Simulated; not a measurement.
**CoC2S2N2: two electronic states of one cell**

Aim: solve CoC2S2N2 (a strained cell with displaced atoms) from each of its saved states, at one geometry and mesh, and see which is lowest and how they differ.

Computed, not measured: unnamed code, DFT, PBEsol, with U_eff = 6.56 eV on Co d and an intersite V, plane waves, PAW.

**1. The cell**

Cell: a = 3.726 Å, b = 5.610 Å, c = 6.158 Å, α = 75.11°, β = 90.22°, γ = 109.51°. Nearest neighbours (Å): Co1: 2 N at 1.93 to 2.02, 4 S at 2.50 to 2.75; C2: 1 N at 1.15; C3: 1 N at 1.30, 1 S at 1.43; N4: 1 C at 1.15; N5: 1 C at 1.30; S6: 1 C at 1.81, 2 Co at 2.60 to 2.68; S7: 1 C at 1.43.

As a file:

```
Co C N S
1.0
    -0.00372    3.72636    0.00639
     5.28996   -1.86848    0.00198
     1.67636   -0.01187   -5.92506
Co C N S
1 2 2 2
Cartesian
  1.7722 0.0800 -5.8772
  4.1757 1.7862 -4.6530
  2.9818 -0.1443 -1.3237
  5.2976 1.9276 -4.8750
  1.7470 -0.1966 -0.9065
  2.4464 1.8779 -4.1302
  4.4014 -0.0873 -1.5087
```

The states: A, Co1 up (collinear spin); B, Co1 up (collinear spin). Each run reads its own saved solution as saved_state.

**2. State A: the run**

Input file input.yaml:

```yaml
crystal:
  lattice:
    - [-0.003724, 3.726359, 0.006394]
    - [5.289961, -1.868476, 0.001985]
    - [1.676355, -0.011865, -5.92506]
  atoms:
    - { symbol: Co, position: [0.035011, 0.020688, 0.991961], spin: 1.0 }
    - { symbol: C, position: [0.752974, 0.540721, 0.786309] }
    - { symbol: C, position: [0.209138, 0.492892, 0.223791] }
    - { symbol: "N", position: [0.891454, 0.740964, 0.823985] }
    - { symbol: "N", position: [0.089004, 0.281769, 0.153178] }
    - { symbol: S, position: [0.627388, 0.241764, 0.697829] }
    - { symbol: S, position: [0.354159, 0.751392, 0.255269] }
kpoints:
  mp_grid: { grid: [5, 4, 3], shift: [0.0, 0.5, 0.5] }
magnetization:
  spin_polarized: true
scf:
  occupations: { method: cold, width: 0.0903 }
  lower_state_search: "off"
  max_iter: 200
hamiltonian:
  pseudopotentials: { kind: paw }
  xc: pbesol
  hubbard:
    projectors: all-electron-ortho-atomic
    sites:
      - { species: Co, l: d, u_eff: 6.56 }
      - { species: "N", l: p, u_eff: 0.0 }
    v: [{ species: [Co, "N"], l: [d, p], v: 0.91, r_cut: 2.315 }]
basis:
  ecutwfc: 420
  fft_grid_basis: typed
output:
  forces: true
  stress: true
  eigenvalues: true
  populations: true
  elf: true
  write_potential: true
  volumetric_format: npy
  dos:
    e_range: [-12, 8]
    de: 0.05
    projected: { site_lists: { C: [C], Co: [Co], "N": ["N"], S: [S] } }
checkpoint:
  read: saved_state
```

What it wrote, shortened:

```text
Warning: checkpoint.read: basis.xc_grid differs: saved 1, current 2 (points along each axis for each point of the dense box; where the key is left out runs that use forces, runs that use the stress, dielectric runs by a finite field, finite-displacement phonons, runs of [...]
Warning: RAYON_NUM_THREADS=1 ignored (pool sized by the plan → 1); use --threads N
Co: projections on atomic orbitals take those of the free atom [Ne] 3s2 3p6 3d7 4s2, of charge +0.00 (hamiltonian.pseudopotentials.projection_atoms); the dataset's partial waves leave at most 1.4e-6 of an orbital's norm unspanned inside its sphere
C: projections on atomic orbitals take those of the free atom [He] 2s2 2p2, of charge +0.00 (hamiltonian.pseudopotentials.projection_atoms); the dataset's partial waves leave at most 3.7e-9 of an orbital's norm unspanned inside its sphere
N: projections on atomic orbitals take those of the free atom [He] 2s2 2p3, of charge +0.00 (hamiltonian.pseudopotentials.projection_atoms); the dataset's partial waves leave at most 9.3e-9 of an orbital's norm unspanned inside its sphere
S: projections on atomic orbitals take those of the free atom [Ne] 3s2 3p4, of charge +0.00 (hamiltonian.pseudopotentials.projection_atoms); the dataset's partial waves leave at most 1.6e-7 of an orbital's norm unspanned inside its sphere
[...]
Pseudopotentials: kind: paw
Pseudopotential: Co, paw, valence charge 17, recommended cutoff 420 eV (normal), Co.paw
Pseudopotential: C, paw, valence charge 4, recommended cutoff 420 eV (normal), C.paw
[...]
SCF converged after 11 iterations
Magnetization: 1.0000 μB (24.0000 up, 23.0000 down)
Absolute magnetization: 1.6541 μB (∫|ρ↑−ρ↓|, with the PAW one-centre terms)
Spin contamination: 0.5417 ħ² per cell (⟨S²⟩ above its minimum at these occupations)
[...]
Free energy (F): -8106.665109 eV
[...]
E sigma→0 (E₀):  -8106.665109 eV
Fermi energy:    4.102809 eV
Step filling:    the computed levels leave a gap of 0.8460 eV = 9.4 smearing widths at the electron count; against every level under it full and every level over it empty, smearing changes F+E_penalty+E_count by -2.58e-14 meV and its σ→0 estimate by -1.93e-10 meV
[...]
--- Forces (eV/Å), atoms counted from 1 ---
  atom   1  Co    -0.25032070    -0.41062161     0.95813311
  atom   2  C     -4.57697116     0.53127294     1.51633244
  atom   3  C    -18.02980390    -0.44927605     4.95670497
  atom   4  N      2.38701566    -0.21622147    -1.00829458
  atom   5  N      6.40644012     0.48759350    -2.70886516
  atom   6  S      2.98259286    -0.30170728    -1.85375908
  atom   7  S     11.08100176     0.35895457    -1.86023685
[...]
--- Stress (GPa, compression-positive) ---
        0.633285       2.088291       4.590071
        2.088349      -0.955287      -0.515496
        4.590105      -0.515449      -4.188249
  P = ⅓ Tr σ = -1.5034 GPa (-15.034 kbar)
--- Band table (eV; the first three rows and the last of 60) ---
[...]
Occupation matrices written to <dir>
--- Löwdin populations: 7 sites ---
  site symbol       q [e]    m [muB]
     0     Co     16.0487     1.1072
     1      C      3.8889    -0.0030
     2      C      4.0515    -0.0096
     3      N      5.2751    -0.0211
     4      N      5.4178     0.0041
     5      S      6.1163    -0.0333
     6      S      5.7817    -0.0483
  spilling = 0.008935 (of n_electrons = 47.000000)
```

Run time: 22 s. Hardware: 1 thread of an x86-64 CPU, shared host; peak memory 0.57 GiB.

**3. State A: levels and charges**

Counts of states in windows (eV from the Fermi level; tetrahedra), total and projected:

```csv
from,to,total,up,down,C p,Co d,N p,S p
-9.0,-8.0,1.13,0.78,0.35,0.02,0.14,0.34,0.19
-8.0,-7.0,2.87,1.22,1.65,0.10,0.26,0.66,0.69
-7.0,-6.0,3.39,2.12,1.27,0.57,0.80,0.75,0.76
-6.0,-5.0,6.00,2.98,3.01,1.22,1.52,1.50,1.14
-5.0,-4.0,6.88,4.15,2.73,1.46,2.83,1.26,0.98
-4.0,-3.0,2.73,0.74,1.99,0.68,1.19,0.44,0.34
-3.0,-2.0,2.49,1.29,1.20,0.11,0.31,0.69,1.24
-2.0,-1.0,4.16,1.65,2.51,0.16,0.36,1.36,2.16
-1.0,0.0,1.35,1.05,0.30,0.02,0.08,0.46,0.76
0.0,1.0,0.88,0.88,0.00,0.06,0.49,0.10,0.15
1.0,2.0,0.16,0.12,0.04,0.01,0.09,0.02,0.03
2.0,3.0,2.49,0.53,1.96,0.46,0.97,0.41,0.24
3.0,4.0,5.08,2.42,2.66,1.47,0.57,1.07,0.91
```

On the mesh the valence top lies at -0.49 eV and the conduction bottom at 0.36 eV on this scale.

Gathered by element (positive charge: electrons given up): Löwdin charges also hold the electrons that the projection spills.

```csv
element,atoms,Löwdin charge (e),"sphere moment, size (μB)"
Co,1,+0.95,0.98
C,2,-0.05 to +0.11,0.00
N,2,-0.42 to -0.28,0.00 to 0.01
S,2,-0.12 to +0.22,0.01
```

The Löwdin projection spills 0.9 % of the electrons and depends on the orbitals chosen; where it disagrees with Bader's partition, neither is an observable.

Occupation eigenvalues of the Hubbard shells:

```csv
atom,shell,spin,eigenvalues
Co1,d,up,0.33 0.98 0.99 0.99 0.99
Co1,d,down,0.08 0.16 0.98 0.98 0.99
N4,p,up,0.60 0.61 0.72
N4,p,down,0.61 0.61 0.73
N5,p,up,0.64 0.65 0.70
N5,p,down,0.64 0.66 0.68
```

The main site moments: Co1 up.

**4. State B: the run**

Changes to input.yaml since step 2:

```diff
@@ -6,3 +6,3 @@
   atoms:
-    - { symbol: Co, position: [0.035011, 0.020688, 0.991961], spin: 1.0 }
+    - { symbol: Co, position: [0.035011, 0.020688, 0.991961] }
     - { symbol: C, position: [0.752974, 0.540721, 0.786309] }
```

What it wrote, shortened:

```text
Warning: checkpoint.read: basis.xc_grid differs: saved 1, current 2 (points along each axis for each point of the dense box; where the key is left out runs that use forces, runs that use the stress, dielectric runs by a finite field, finite-displacement phonons, runs of [...]
Warning: RAYON_NUM_THREADS=1 ignored (pool sized by the plan → 1); use --threads N
Co: projections on atomic orbitals take those of the free atom [Ne] 3s2 3p6 3d7 4s2, of charge +0.00 (hamiltonian.pseudopotentials.projection_atoms); the dataset's partial waves leave at most 1.4e-6 of an orbital's norm unspanned inside its sphere
C: projections on atomic orbitals take those of the free atom [He] 2s2 2p2, of charge +0.00 (hamiltonian.pseudopotentials.projection_atoms); the dataset's partial waves leave at most 3.7e-9 of an orbital's norm unspanned inside its sphere
[...]
--- Forces (eV/Å), atoms counted from 1 ---
  atom   1  Co    -0.00965358    -0.05508904     0.89940145
  atom   2  C     -4.75705153     0.50480509     1.56720463
  atom   3  C    -18.09661147    -0.57275139     4.82462436
  atom   4  N      1.76301913    -0.26352829    -0.64503002
  atom   5  N      7.13688250     0.34722209    -2.99659931
  atom   6  S      3.08251490    -0.46933686    -1.51436542
  atom   7  S     10.88068849     0.50863453    -2.13520702
[...]
--- Stress (GPa, compression-positive) ---
        4.825718       1.206534       3.263323
        1.206541       0.681119      -0.941724
        3.263302      -0.941718      -1.558365
  P = ⅓ Tr σ = 1.3162 GPa (13.162 kbar)
--- Band table (eV; the first three rows and the last of 60) ---
[...]
Occupation matrices written to <dir>
--- Löwdin populations: 7 sites ---
  site symbol       q [e]    m [muB]
     0     Co     15.8422     2.6721
     1      C      3.8859     0.0049
     2      C      4.0425     0.0125
     3      N      5.3167     0.0408
     4      N      5.4764     0.0978
     5      S      6.1753     0.1103
     6      S      5.8286     0.0494
  spilling = 0.009203 (of n_electrons = 47.000000)
```

Run time: 76 s. Hardware: 1 thread of an x86-64 CPU, shared host; peak memory 0.57 GiB.

**5. State B: levels and charges**

Counts of states in windows (eV from the Fermi level; tetrahedra), total and projected:

```csv
from,to,total,up,down,C p,Co d,N p,S p
-10.0,-9.0,1.00,1.00,0.00,0.01,0.48,0.28,0.03
-9.0,-8.0,3.25,2.05,1.20,0.11,1.25,0.45,0.60
-8.0,-7.0,3.57,2.73,0.83,0.22,1.57,0.49,0.59
-7.0,-6.0,4.85,2.22,2.63,0.82,1.27,1.16,0.93
-6.0,-5.0,5.50,2.75,2.74,1.34,1.18,1.28,1.13
-5.0,-4.0,4.83,2.24,2.59,1.57,1.02,1.22,0.79
-4.0,-3.0,0.46,0.16,0.30,0.02,0.02,0.14,0.26
-3.0,-2.0,3.68,1.51,2.17,0.14,0.24,1.18,1.93
-2.0,-1.0,3.86,2.33,1.53,0.10,0.21,1.33,2.12
-1.0,0.0,0.00,0.00,0.00,0.00,0.00,0.00,0.00
0.0,1.0,0.01,0.00,0.01,0.00,0.01,0.00,0.00
1.0,2.0,2.07,0.00,2.07,0.29,1.25,0.18,0.14
2.0,3.0,4.29,2.31,1.98,1.05,0.81,0.81,0.68
3.0,4.0,4.47,1.75,2.71,1.42,0.45,1.02,0.74
4.0,5.0,2.25,1.00,1.24,0.63,0.08,0.41,0.47
```

On the mesh the valence top lies at -1.06 eV and the conduction bottom at 0.93 eV on this scale.

Gathered by element (positive charge: electrons given up): Löwdin charges also hold the electrons that the projection spills.

```csv
element,atoms,Löwdin charge (e),"sphere moment, size (μB)"
Co,1,+1.16,2.45
C,2,-0.04 to +0.11,0.00 to 0.01
N,2,-0.48 to -0.32,0.01 to 0.03
S,2,-0.18 to +0.17,0.01 to 0.04
```

Löwdin charges rest on a small set of atomic orbitals that misses 0.9 % of the electrons, so they need not add up to the cell's charge and can differ from Bader's even in sign.

Eigenvalues of the corrected shells' occupation matrices:

```csv
atom,shell,spin,eigenvalues
Co1,d,up,0.98 0.99 0.99 0.99 1.00
Co1,d,down,0.04 0.10 0.18 0.98 0.99
N4,p,up,0.61 0.62 0.74
N4,p,down,0.61 0.61 0.73
N5,p,up,0.66 0.68 0.70
N5,p,down,0.63 0.66 0.68
```

The main site moments: Co1 up.

**6. The states side by side**

```csv
state,free energy (meV/atom),largest site moment (μB),size of the net moment (μB/cell),gap (eV),pressure (GPa),largest force (eV/Å),SCF cycles
A,89.7,0.98,1.00,0.85,-1.5,18.70,11
B,0.0,2.45,3.00,1.99,1.3,18.74,40
```

**Reading.** State B wins by 89.7 meV per atom over A. The atoms are far from rest (forces to 18.7 eV/Å), so order and character hold for this geometry alone. At the same volume their pressures differ by 2.8 GPa, the state with the larger moments having the higher pressure, so it wants the larger volume. Every run converged, so convergence alone does not show that a state is the lowest.

Limits of this run: atoms or cell far from equilibrium; gaps of Fe, Co and Ni magnets can come out low on these datasets.
